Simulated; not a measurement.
All numbers below come from DFT PBE, scalar-relativistic, plane waves, PAW. Settings: cutoff 420 eV, Γ-centred meshes spaced at most about 0.3 Å⁻¹, and about 0.25 Å⁻¹ or finer for metals (2π included), Gaussian smearing. Collinear spin in cells that started with moments and kept them past the coarse steps, no spin elsewhere.

Temperature and zero-point effects are left out.

Two relaxed structures of Mg₃SiN:

A. (site moments N 1.3 μB)

```
Mg Si N
1.0
     4.88639    0.00000    0.00000
     0.00000    4.88639    0.00000
     0.00000    0.00000    4.88639
Mg Si N
3 1 1
Direct
  0.50000 0.00000 0.00000
  0.00000 0.50000 0.00000
  0.00000 0.00000 0.50000
  0.00000 0.00000 0.00000
  0.50000 0.50000 0.50000
```

B. (no spin)

```
Mg Si N
1.0
     5.73999    0.00000    0.00000
     0.00000    5.73999    0.00000
     0.00000    0.00000    3.33820
Mg Si N
3 1 1
Direct
  0.00000 0.50000 0.00000
  0.50000 0.00000 0.00000
  0.00000 0.00000 0.00000
  0.50000 0.50000 0.50000
  0.50000 0.50000 0.00000
```

Question: Which is lower in energy, and by how much?

Answer: B is lower, by 0.49 eV/atom. A has the antiperovskite type, space group Pm-3m (No. 221), 23.3 Å³/atom and no gap on its mesh; B has space group P4/mmm (No. 123), 22.0 Å³/atom and no gap. Counting Mg or Si atoms around N (for each partner element, those within 1.25 times its shortest distance or 1.15 times the sum of covalent radii, where it is the nearest in units of that sum or under 1.3; the shortest distance is added where it is long for a bond), A has N 12 from 3.5 Å and B has N 2. Their magnetic states differ too. The denser one is the lower, and pressure would at first widen the difference. Even the lower one lies +0.48 eV/atom against the reference forms of the elements (uncorrected), so neither is stable at this level. Both come from invented guesses. A third cell relaxed alike, in Pm-3m, lies 0.82 eV/atom below the lower of the two.

The magnetic state reached may not be the lowest. Cells relaxed within their symmetry can be saddle points. Some structure types and database cells were kept out of the candidates from the start, so a known form may be missing.

Both cells deny nitrogen its preferred environment, a close shell of Mg. In A the anions occupy the wrong antiperovskite sites: Si sits inside the Mg₆ octahedron, while N rests in the large twelve-fold cavity, too far from Mg for effective bonding. Its moment of 1.3 μB fits a 2p shell left partly open by incomplete charge transfer. B instead places N between two Si atoms in straight ⋯Si–N⋯ chains, and these short, strong polar covalent bonds probably account for most of its 0.49 eV/atom advantage, even though its Mg–N contacts remain long.

The third cell, lower still by 0.82 eV/atom, probably has the two anions of A exchanged, with N in the octahedron and Si in the cavity. It would then lie below the elements, so the positive formation energy of B says nothing against the composition itself. Formal charges of Mg²⁺, N³⁻ and Si⁴⁻ leave Mg₃SiN one electron short, however, so metallic character is unsurprising. Decomposition into magnesium silicide and the binary nitrides remains untested.

Run times: 3 of the runs behind this (PBE cell relaxation; inputs of 5 atoms) took 23 to 56 s of wall time each, on one thread of Intel Xeon Platinum 8488C (Sapphire Rapids). Launch command: `dft run input.yaml --threads 1 --pin off --max-ram 2560MiB --backend cpu --events-out ev --progress --plain --runs-dir out`. The hosts were shared, so the times are rough. The program was a development build.
